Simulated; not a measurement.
Method: r2SCAN, no spin polarisation; PAW, plane waves to 500 eV, 7×7×7 Γ-centred mesh, tetrahedron occupations, atoms fixed.

Computed maps in the lattice plane spanned by b (left to right, 3.83 Å, 12 points from zero) and c (bottom to top, 3.83 Å, 12 points from zero), 90° apart, at height 0.500 along a. The fields are smooth PAW ones with compensation charges, not the true ones near nuclei.

Valence density. Digits on a logarithmic scale: 0 up to 0.03 e/Å³, each further digit a factor of 1.6, 9 from 1.3 e/Å³ up:
```
444699999644
444579997544
665567776556
997678987679
999789998799
999799999799
999789998799
997678987679
665567776556
444579997544
444699999644
444699999644
```

ELF. Ten even steps from '0' (0.04) to '9' (0.81):
```
222124642122
222112221122
111122322111
321279997212
642298589224
862395059326
642298589224
321279997212
111122322111
222112221122
222124642122
222136863122
```

Task: The cell is CdNi₃N. Which atoms lie within 0.2 Å of this plane, and where (fractions of b and c)?

Result: Ni at (0.00, 0.50), Ni at (0.50, 0.00), N at (0.50, 0.50). The whole cell:
```
CELL_PARAMETERS angstrom
3.82785 0.00000 0.00000
0.00000 3.82785 0.00000
0.00000 0.00000 3.82785
ATOMIC_POSITIONS crystal
Cd 0.00000 0.00000 0.00000
Ni 0.00000 0.50000 0.50000
Ni 0.50000 0.00000 0.50000
Ni 0.50000 0.50000 0.00000
N 0.50000 0.50000 0.50000
```

Origin: a known structure type with other elements, at an estimated volume, so it need not be a known compound. Caveats: empty levels are not fully converged; no spin polarisation, so a magnetic state may lie lower.

The run behind this (5 atoms in its input) needed 45 s on one thread (processor not recorded). The program was a development build.
